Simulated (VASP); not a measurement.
# Mesh, vacuum, cutoff and functional for a few sheets of PtSe2, part 3 of 5

How far does the level below the vacuum of a few sheets of PtSe2 depend on the numerical settings, and how far on the functional?

VASP 6.6.1, plane waves and PAW; the level of theory is named at each step.

So far, highest filled level below the vacuum (eV): step 2 (the base run) 4.89; step 3 (another mesh, mesh points along a 3, k-mesh 3×3×1) 5.07.

### 7. Another vacuum, vacuum width 5

Level of this step: PBEsol; plane waves and PAW (Se, Pt) (VASP).

Too little vacuum lets the faces of neighbouring images overlap, and too much only costs plane waves.

Contents of INCAR:

```
SYSTEM = PtSe2
PREC = Normal
ENCUT = 350
EDIFF = 1E-06
NELM = 120
ISMEAR = 0
SIGMA = 0.05
LREAL = .FALSE.
ALGO = Normal
GGA = PS
NBANDS = 28
LASPH = .TRUE.
LORBIT = 11
LWAVE = .FALSE.
LCHARG = .FALSE.
KPAR = 4
IDIPOL = 3
LDIPOL = .TRUE.
DIPOL = 0.5 0.5 0.5
LVHAR = .TRUE.
LVACPOTAV = .TRUE.
```

Contents of POSCAR:

```
PtSe2
1.0
    3.7240000000      0.0000000000      0.0000000000
   -1.8620000000      3.2250786040      0.0000000000
    0.0000000000      0.0000000000     12.5929999968
Se Pt
4 2
Direct
    0.3333333330      0.6666666670      0.8014770110
    0.6666666670      0.3333333330      0.6004923364
    0.3333333330      0.6666666670      0.3995076636
    0.6666666670      0.3333333330      0.1985229890
    0.0000000000      0.0000000000      0.7009846746
    0.0000000000      0.0000000000      0.2990153254
```

Contents of KPOINTS:

```
Automatic mesh
0
Gamma
9 9 1
0 0 0
```

PAW data sets: Se and Pt (PBE family, release 64).

Command:

```sh
mpirun -np 4 vasp_std
```

The program printed:

```text
[... set-up lines as in an earlier step ...]
 entering main loop
       N       E                     dE             d eps       ncg     rms          rms(c)
DAV:   1     0.219356971449E+03    0.21936E+03   -0.15816E+04   672   0.100E+03
DAV:   2    -0.187395987789E+02   -0.23810E+03   -0.23082E+03   844   0.221E+02
DAV:   3    -0.331332337230E+02   -0.14394E+02   -0.14084E+02   776   0.567E+01
DAV:   4    -0.334612089079E+02   -0.32798E+00   -0.32717E+00   868   0.895E+00
DAV:   5    -0.334670405840E+02   -0.58317E-02   -0.58300E-02   812   0.114E+00    0.188E+01
DAV:   6    -0.320641485329E+02    0.14029E+01   -0.10018E+01   736   0.247E+01    0.104E+01
DAV:   7    -0.317404479030E+02    0.32370E+00   -0.24997E+00   704   0.131E+01    0.465E+00
DAV:   8    -0.316633157500E+02    0.77132E-01   -0.19569E-01   752   0.312E+00    0.115E+00
DAV:   9    -0.316531615442E+02    0.10154E-01   -0.46611E-02   760   0.164E+00    0.272E-01
DAV:  10    -0.316536169644E+02   -0.45542E-03   -0.41448E-03   784   0.347E-01    0.199E-01
DAV:  11    -0.316538656488E+02   -0.24868E-03   -0.24702E-04   844   0.838E-02    0.653E-02
DAV:  12    -0.316538953178E+02   -0.29669E-04   -0.96258E-05   752   0.709E-02    0.128E-02
DAV:  13    -0.316539022236E+02   -0.69057E-05   -0.14292E-05   772   0.191E-02    0.107E-02
DAV:  14    -0.316539044378E+02   -0.22143E-05   -0.65512E-06   728   0.144E-02    0.314E-03
DAV:  15    -0.316539052679E+02   -0.83002E-06   -0.91835E-07   520   0.597E-03
 -----------------------------------------------------------------------------
|                                                                             |
|           W    W    AA    RRRRR   N    N  II  N    N   GGGG   !!!           |
|           W    W   A  A   R    R  NN   N  II  NN   N  G    G  !!!           |
|           W    W  A    A  R    R  N N  N  II  N N  N  G       !!!           |
|           W WW W  AAAAAA  RRRRR   N  N N  II  N  N N  G  GGG   !            |
|           WW  WW  A    A  R   R   N   NN  II  N   NN  G    G                |
|           W    W  A    A  R    R  N    N  II  N    N   GGGG   !!!           |
|                                                                             |
|     The minimum charge density times volume of the cell along the axis      |
|     of the dipole correction is larger 1E-1, which could mean that your     |
|     workfunction is not accurate as there is no field free region in        |
|     your cell. Please consider either increasing the size of your cell      |
|     along the dipole correction (vacuum dimension) or perhaps               |
|     increasing the precision of your calculation.                           |
|                                                                             |
 -----------------------------------------------------------------------------

 [... a notice as in an earlier step ...]

   1 F= -.31653905E+02 E0= -.31653905E+02  d E =-.255759E-09
 -----------------------------------------------------------------------------
|                                                                             |
|           W    W    AA    RRRRR   N    N  II  N    N   GGGG   !!!           |
|           W    W   A  A   R    R  NN   N  II  NN   N  G    G  !!!           |
|           W    W  A    A  R    R  N N  N  II  N N  N  G       !!!           |
|           W WW W  AAAAAA  RRRRR   N  N N  II  N  N N  G  GGG   !            |
|           WW  WW  A    A  R   R   N   NN  II  N   NN  G    G                |
|           W    W  A    A  R    R  N    N  II  N    N   GGGG   !!!           |
|                                                                             |
|     The minimum charge density times volume of the cell along the axis      |
|     of the dipole correction is larger 1E-1, which could mean that your     |
|     workfunction is not accurate as there is no field free region in        |
|     your cell. Please consider either increasing the size of your cell      |
|     along the dipole correction (vacuum dimension) or perhaps               |
|     increasing the precision of your calculation.                           |
|                                                                             |
 -----------------------------------------------------------------------------

 [... a notice as in an earlier step ...]
```

Run time: 8.2 s. Hardware: 4 MPI ranks of Intel Xeon Platinum 8259CL at 2.50GHz (Skylake/Cascade Lake), shared host; peak memory 0.62 GiB.

From OUTCAR (step 7):

```text
   ENCUT  =  350.0 eV  25.72 Ry    5.07 a.u.   5.68  5.68 19.21*2*pi/ulx,y,z

   NELECT =      44.0000    total number of electrons

 E-fermi :   4.2651

 k-point     1 :       0.0000    0.0000    0.0000
  band No.  band energies     occupation
    ...
     18       2.8924      2.00000
     19       2.8924      2.00000
     20       3.1233      2.00000
     21       3.1233      2.00000
     22       3.8110      2.00000
     23       5.9626      0.00000
     24       5.9626      0.00000
     25       6.3837      0.00000
     26       6.3837      0.00000
     27       7.7328      0.00000
    ...

  Total        0.8457312      0.8457312      0.9009236      0.0000000      0.0000000     -0.0000000
  in kB        8.9590872      8.9590872      9.5437568      0.0000000      0.0000000     -0.0000000
  external PRESSURE =       9.1539770 kB  Pullay stress =       0.0000000 kB

 POSITION                                       TOTAL-FORCE (eV/Angst)
 -----------------------------------------------------------------------------------
     -0.00000      2.15005     10.09300         0.000000      0.000000      0.326283
      1.86200      1.07503      7.56200        -0.000000      0.000000     -0.158081
     -0.00000      2.15005      5.03100         0.000000     -0.000000      0.158081
      1.86200      1.07503      2.50000        -0.000000     -0.000000     -0.326283
      0.00000      0.00000      8.82750        -0.000000      0.000000     -0.179680
      0.00000      0.00000      3.76550        -0.000000      0.000000      0.179680
 -----------------------------------------------------------------------------------
    total drift:                                0.000000     -0.000000      0.000000

  FREE ENERGIE OF THE ION-ELECTRON SYSTEM (eV)
  ---------------------------------------------------
  free  energy   TOTEN  =       -31.6539052679 eV

  energy  without entropy=      -31.6539052676  energy(sigma->0) =      -31.65390527

[... 3 parts as in an earlier step ...]

[... 14 further parts left out ...]
```

This step gave:

```yaml
electronic_cycles: 15
fermi_energy: 4.265 eV
gap_on_the_k_mesh: 0.4076 eV
least_direct_gap_on_the_k_mesh: 0.8316 eV
```

Force by atom:

| atom | x (eV/Å) | y (eV/Å) | z (eV/Å) | size |
| --- | --- | --- | --- | --- |
| Se1 | 0.000 | 0.000 | 0.326 | 0.326 |
| Se2 | 0.000 | 0.000 | -0.158 | 0.158 |
| Se3 | 0.000 | 0.000 | 0.158 | 0.158 |
| Se4 | 0.000 | 0.000 | -0.326 | 0.326 |
| Pt5 | 0.000 | 0.000 | -0.180 | 0.180 |
| Pt6 | 0.000 | 0.000 | 0.180 | 0.180 |

The program found no flat vacuum in this gap and printed no vacuum level, so no level below the vacuum can be given.

### 8. Another vacuum, vacuum width 8

INCAR is that of step 7.

Contents of POSCAR:

```
PtSe2
1.0
    3.7240000000      0.0000000000      0.0000000000
   -1.8620000000      3.2250786040      0.0000000000
    0.0000000000      0.0000000000     15.5929999968
Se Pt
4 2
Direct
    0.3333333330      0.6666666670      0.7434746360
    0.6666666670      0.3333333330      0.5811582115
    0.3333333330      0.6666666670      0.4188417885
    0.6666666670      0.3333333330      0.2565253640
    0.0000000000      0.0000000000      0.6623164245
    0.0000000000      0.0000000000      0.3376835755
```

KPOINTS is that of step 7.

Command:

```sh
mpirun -np 4 vasp_std
```

The program printed:

```text
[... set-up lines as in an earlier step ...]
 entering main loop
       N       E                     dE             d eps       ncg     rms          rms(c)
DAV:   1     0.235727514578E+03    0.23573E+03   -0.15293E+04   672   0.976E+02
DAV:   2    -0.154394468848E+02   -0.25117E+03   -0.24346E+03   860   0.216E+02
DAV:   3    -0.330393082565E+02   -0.17600E+02   -0.17228E+02   812   0.612E+01
DAV:   4    -0.334547395686E+02   -0.41543E+00   -0.41329E+00   836   0.979E+00
[...]
DAV:  13    -0.316489731194E+02    0.13133E-04   -0.64011E-05   792   0.447E-02    0.386E-02
DAV:  14    -0.316489598187E+02    0.13301E-04   -0.69817E-05   748   0.312E-02    0.120E-02
DAV:  15    -0.316489596337E+02    0.18496E-06   -0.33031E-06   688   0.101E-02
 [... a notice as in an earlier step ...]

   1 F= -.31648960E+02 E0= -.31648960E+02  d E =-.697596E-09
 [... a notice as in an earlier step ...]
```

Elapsed: 9.4 s, on 4 MPI ranks; peak memory 0.67 GiB; 33 s of CPU time.

Parts of OUTCAR (step 8):

```text
  Total        0.8282244      0.8282244      0.9028465     -0.0000000      0.0000000     -0.0000000
  in kB        7.0856380      7.0856380      7.7240459     -0.0000000      0.0000000     -0.0000000
  external PRESSURE =       7.2984407 kB  Pullay stress =       0.0000000 kB

 POSITION                                       TOTAL-FORCE (eV/Angst)
 -----------------------------------------------------------------------------------
     -0.00000      2.15005     11.59300         0.000000     -0.000000      0.314303
      1.86200      1.07503      9.06200         0.000000     -0.000000     -0.155199
     -0.00000      2.15005      6.53100         0.000000      0.000000      0.155199
      1.86200      1.07503      4.00000        -0.000000      0.000000     -0.314303
      0.00000      0.00000     10.32750         0.000000     -0.000000     -0.181796
      0.00000      0.00000      5.26550        -0.000000      0.000000      0.181796
 -----------------------------------------------------------------------------------
    total drift:                               -0.000000      0.000000      0.000000

  FREE ENERGIE OF THE ION-ELECTRON SYSTEM (eV)
  ---------------------------------------------------
  free  energy   TOTEN  =       -31.6489596337 eV

  energy  without entropy=      -31.6489596330  energy(sigma->0) =      -31.64895963

[... 1 part as in an earlier step ...]

[... 2 further parts left out ...]
[key lines of the parts left out:]
E-fermi :   2.5229
```

The program found no flat vacuum in this gap and printed no vacuum level, so no level below the vacuum can be given.

### 9. Another vacuum, vacuum width 24

INCAR is that of step 8.

Contents of POSCAR:

```
PtSe2
1.0
    3.7240000000      0.0000000000      0.0000000000
   -1.8620000000      3.2250786040      0.0000000000
    0.0000000000      0.0000000000     31.5929999968
Se Pt
4 2
Direct
    0.3333333330      0.6666666670      0.6201690247
    0.6666666670      0.3333333330      0.5400563413
    0.3333333330      0.6666666670      0.4599436587
    0.6666666670      0.3333333330      0.3798309753
    0.0000000000      0.0000000000      0.5801126834
    0.0000000000      0.0000000000      0.4198873166
```

KPOINTS is that of step 8.

Command:

```sh
mpirun -np 4 vasp_std
```

The program printed:

```text
[... set-up lines as in an earlier step ...]
 entering main loop
       N       E                     dE             d eps       ncg     rms          rms(c)
DAV:   1     0.311371181308E+03    0.31137E+03   -0.13112E+04   672   0.886E+02
DAV:   2    -0.995532891620E-01   -0.31147E+03   -0.30269E+03  1020   0.204E+02
DAV:   3    -0.326852380320E+02   -0.32586E+02   -0.32026E+02   836   0.749E+01
DAV:   4    -0.334501198590E+02   -0.76488E+00   -0.75824E+00   836   0.124E+01
[...]
DAV:  24    -0.316519310266E+02   -0.16713E-05   -0.99585E-08   464   0.130E-03    0.116E-03
DAV:  25    -0.316519323415E+02   -0.13149E-05   -0.58568E-08   436   0.104E-03    0.599E-04
DAV:  26    -0.316519327625E+02   -0.42105E-06   -0.16249E-08   416   0.526E-04
 [... a notice as in an earlier step ...]

   1 F= -.31651933E+02 E0= -.31651933E+02  d E =-.732262E-09
```

Wall time 26 s (4 MPI ranks); peak memory 0.99 GiB; 96 s of CPU time.

OUTCAR, selected parts (step 9):

```text
  Total        0.8516361      0.8516361      0.9150010      0.0000000      0.0000000      0.0000000
  in kB        3.5960340      3.5960340      3.8635925      0.0000000      0.0000000      0.0000000
  external PRESSURE =       3.6852202 kB  Pullay stress =       0.0000000 kB

 POSITION                                       TOTAL-FORCE (eV/Angst)
 -----------------------------------------------------------------------------------
     -0.00000      2.15005     19.59300         0.000000      0.000000      0.313757
      1.86200      1.07503     17.06200        -0.000000      0.000000     -0.155310
     -0.00000      2.15005     14.53100         0.000000      0.000000      0.155310
      1.86200      1.07503     12.00000        -0.000000      0.000000     -0.313757
      0.00000      0.00000     18.32750         0.000000     -0.000000     -0.180564
      0.00000      0.00000     13.26550         0.000000      0.000000      0.180564
 -----------------------------------------------------------------------------------
    total drift:                                0.000000      0.000000     -0.000000

  FREE ENERGIE OF THE ION-ELECTRON SYSTEM (eV)
  ---------------------------------------------------
  free  energy   TOTEN  =       -31.6519327625 eV

  energy  without entropy=      -31.6519327618  energy(sigma->0) =      -31.65193276

[... 1 part as in an earlier step ...]

[... 2 further parts left out ...]
[key lines of the parts left out:]
E-fermi :  -1.1298
```

Against the base run its depth below the vacuum changes by +0.00 eV and the energy by -0.2 meV an atom.

### 10. Side by side

Times are for 4 MPI ranks of Intel Xeon Platinum 8259CL at 2.50GHz (Skylake/Cascade Lake), shared host. Results by setting:

| no. | vacuum width | electronic cycles | free energy (TOTEN) (eV) | gap on the k-mesh (eV) | least direct gap on the k-mesh (eV) | time | memory (GiB) |
| --- | --- | --- | --- | --- | --- | --- | --- |
| 1 | 5 | 15 | -31.65 | 0.4076 | 0.8316 | 8.2 s | 0.62 |
| 2 | 8 | 15 | -31.65 | 0.395 | 0.8606 | 9.4 s | 0.67 |
| 3 | 24 | 26 | -31.65 | 0.3944 | 0.8622 | 26 s | 0.99 |

### 11. A lower cutoff, ENCUT 210

A lower cutoff is cheaper, and the test is whether a potential difference survives it better than the total energy.

INCAR, as its differences from that of step 9:

```diff
@@ -2,3 +2,3 @@
 PREC = Normal
-ENCUT = 350
+ENCUT = 210
 EDIFF = 1E-06
```

Contents of POSCAR:

```
PtSe2
1.0
    3.7240000000      0.0000000000      0.0000000000
   -1.8620000000      3.2250786040      0.0000000000
    0.0000000000      0.0000000000     22.5930000000
Se Pt
4 2
Direct
    0.3333333330      0.6666666670      0.6680387730
    0.6666666670      0.3333333330      0.5560129240
    0.3333333330      0.6666666670      0.4439870760
    0.6666666670      0.3333333330      0.3319612270
    0.0000000000      0.0000000000      0.6120258490
    0.0000000000      0.0000000000      0.3879741510
```

KPOINTS is that of step 9.

Command:

```sh
mpirun -np 4 vasp_std
```

The program printed:

```text
[... set-up lines as in an earlier step ...]
 entering main loop
       N       E                     dE             d eps       ncg     rms          rms(c)
DAV:   1     0.211162666894E+03    0.21116E+03   -0.11186E+04   728   0.624E+02
DAV:   2    -0.147291043063E+02   -0.22589E+03   -0.21989E+03   948   0.177E+02
DAV:   3    -0.330377659418E+02   -0.18309E+02   -0.18002E+02   784   0.573E+01
DAV:   4    -0.334727547388E+02   -0.43499E+00   -0.43384E+00   880   0.907E+00
[...]
DAV:  18    -0.316027022286E+02   -0.43571E-05   -0.92385E-07   560   0.433E-03    0.843E-03
DAV:  19    -0.316027045579E+02   -0.23293E-05   -0.42664E-06   752   0.837E-03    0.879E-03
DAV:  20    -0.316027051527E+02   -0.59488E-06   -0.48090E-07   436   0.305E-03
 [... a notice as in an earlier step ...]

   1 F= -.31602705E+02 E0= -.31602705E+02  d E =-.122773E-08
 [... a notice as in an earlier step ...]
```

Wall time 13 s (4 MPI ranks); peak memory 0.57 GiB.

OUTCAR, selected parts (step 11):

```text
  Total       -2.6839689     -2.6839689     -2.3720113      0.0000000      0.0000000      0.0000000
  in kB      -15.8476246    -15.8476246    -14.0056558      0.0000000      0.0000000      0.0000000
  external PRESSURE =     -15.2336350 kB  Pullay stress =       0.0000000 kB

 POSITION                                       TOTAL-FORCE (eV/Angst)
 -----------------------------------------------------------------------------------
     -0.00000      2.15005     15.09300        -0.000000     -0.000000      0.305039
      1.86200      1.07503     12.56200        -0.000000     -0.000000     -0.146719
     -0.00000      2.15005     10.03100        -0.000000      0.000000      0.146719
      1.86200      1.07503      7.50000         0.000000      0.000000     -0.305039
      0.00000      0.00000     13.82750         0.000000      0.000000     -0.180467
      0.00000      0.00000      8.76550        -0.000000      0.000000      0.180467
 -----------------------------------------------------------------------------------
    total drift:                                0.000000      0.000000     -0.000000

  FREE ENERGIE OF THE ION-ELECTRON SYSTEM (eV)
  ---------------------------------------------------
  free  energy   TOTEN  =       -31.6027051527 eV

  energy  without entropy=      -31.6027051515  energy(sigma->0) =      -31.60270515

[... 1 part as in an earlier step ...]

[... 2 further parts left out ...]
[key lines of the parts left out:]
E-fermi :   0.2850
```

Numbers from this step:

| Property | Result |
| --- | --- |
| electronic cycles | 20 |
| free energy (TOTEN) | -31.60 eV |
| Fermi energy | 0.285 eV |
| ionisation potentials of the upper and lower face | 4.892, 4.893 eV |
| electron affinities of the upper and lower face | 4.504, 4.505 eV |
| highest filled level below the vacuum | 4.892 eV |
| gap on the k-mesh | 0.3878 eV |
| least direct gap on the k-mesh | 0.8576 eV |

Against the base run its depth below the vacuum changes by +0.01 eV and the energy by +8.0 meV an atom. The program printed no vacuum level, so the number is read from the planar average a third of the way across the gap.

(Part 3 of 5 ends here.)

[Lines on the potential files, build, host, timing and source positions are cut from VASP's logs without a mark.]

[Logs are printed without paths, hosts, clocks, repeated set-up lines and the standing remarks that a program may print on its own settings, such as how far it seeks lower states.]

[Hosts, paths, dates, database ids (printed as entryN), source tags and the programs' standing remarks are cut or masked in the printed files.]

[In band tables of VASP the shares of atoms and orbitals are scaled to a sum of 1 inside the atoms' spheres.]

[Runs that stopped without an error message from VASP are left out.]
